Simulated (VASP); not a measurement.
Wanted: the native input for a VASP 6.6.1 run.

```
Task                   : single point
Functional             : LDA
Potentials or basis    : VASP PAW LDA potentials, release 64 (Cu, N)
Cutoff                 : 520 eV
k mesh                 : 6 × 6 × 5
Occupations            : gaussian, width 0.05 eV
Spin                   : collinear spin, ferromagnetic start
Starting moments       : [0.6, 0.6, 0.0, 0.0] μB
Fixed moment           : 4 μB
Hubbard terms          : Cu d U = 4 eV
Further INCAR settings : ALGO = Fast; EDIFF = 1e-06; NBANDS = 28
```

The structure of CuN lies in POSCAR:

```
CuN
1.0
    3.3738530700      0.0000000000      0.0000000000
    0.0000000000      3.3738530700      0.0000000000
    0.0000000000      0.0000000000      4.2004549800
Cu N
2 2
Direct
    0.0000000000      0.5000000000      0.0000000000
    0.5000000000      0.0000000000      0.5000000000
    0.0000000000      0.0000000000      0.2500000000
    0.0000000000      0.0000000000      0.7500000000
```

The cell comes from a database or a generator and needn't be the stable form of this composition.

These files were run (other wordings do the same):

INCAR

```
SYSTEM = CuN
  PREC = Accurate
  ENCUT = 520
  EDIFF = 1E-6
  ISMEAR = 0
  SIGMA = 0.05
  LREAL = .FALSE.
  LASPH = .TRUE.
  NELM = 100
  ALGO = Fast
  ISIF = 2
  LWAVE = .FALSE.
  LCHARG = .FALSE.
  ISPIN = 2
  MAGMOM = 0.6 0.6 0 0
  LORBIT = 11
  NUPDOWN = 4
  LMAXMIX = 4
  LDAU = .TRUE.
  LDAUTYPE = 2
  LDAUL = 2 -1
  LDAUU = 4 0
  LDAUJ = 0 0
  LDAUPRINT = 1
  GGA = CA
  NBANDS = 28
```

KPOINTS

```
Automatic mesh
0
G
  6 6 5
  0 0 0
```

Potentials or basis: VASP PAW LDA potentials, release 64 (Cu, N).

Run with:

```console
$ cat potpaw_LDA.64/Cu/POTCAR potpaw_LDA.64/N/POTCAR > POTCAR
$ mpirun -np 1 vasp_std > vasp.out
```

Results of the run:

The pressure is -2.6 GPa, the net moment is 4.00 μB per cell and the site moments are Cu +0.65; N +0.99 μB. The valence electrons inside the program's atomic spheres are Cu 10.01; N 3.52.

Caveat: the moment is held away from its start; the total moment is fixed, so each spin has its own Fermi level.

Run time: 76 s on 1 thread of Intel(R) Xeon(R) Platinum 8559C (Emerald Rapids), with other jobs on the host, peak memory 0.18 GiB.
